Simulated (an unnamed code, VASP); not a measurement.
**Br: VASP beside the unnamed code**

```xyz
1
Lattice="0.0000 2.3811 2.3811 2.3811 0.0000 2.3811 2.3811 2.3811 0.0000" Properties=species:S:1:pos:R:3 pbc="T T T"
Br    0.0000    0.0000    0.0000
```

The real solid is made of molecules; this cell is a model form.

Alike in both runs: task relaxation of cell and atoms; functional PBE; k mesh 14 × 14 × 14; occupations tetrahedron; no spin polarisation.

|  | VASP | unnamed code |
| --- | --- | --- |
| version | VASP 6.6.1 | unnamed code |
| potentials or method | VASP PAW PBE potentials, release 64 (Br) | PAW with the unnamed code's default frozen-core files, scalar-relativistic |
| plane-wave cutoff (eV) | 600 | 420 |
| valence electrons in the cell | 7 | 7 |

```tsv
	VASP	unnamed code	unnamed code less VASP
gap on the k mesh at the Fermi level, each at its own relaxed structure (eV)	none	none	-
relaxed volume (Å³/atom)	26.30	26.27	-0.023
relaxed cell length with the largest relative difference (Å)	3.338	3.337	-0.0010
energy change over the relaxation (meV/atom)	-2	-2	0.0
```

A gap of «none» marks a metal or a gap that the smearing closes. The unnamed code warned: «band_table_not_solved_further».

Caveats: an odd number of electrons without spin polarisation forces a metal; a magnetic or distorted state may lie lower; tetrahedron occupations give inexact forces and stress in metals.

Cost of the runs:

|  | VASP | unnamed code |
| --- | --- | --- |
| wall time | not given | 6.1 s |
| run on | 1 core | 1 thread |
| processor | Intel Xeon 6975P-C (Granite Rapids) | Arm Neoverse V1 |
| launch command | `mpirun -np 1 vasp_std > vasp.out` | `dft run input.yaml --threads 1 --pin off --max-ram 2048MiB --backend cpu --events-out ev --progress --plain --runs-dir out` |

Each run was timed once on a host shared with other jobs, which can slow it. The unnamed code's time covers its whole relaxation, of 4 steps. The unnamed code was a development build. These times show the scale of the cost.
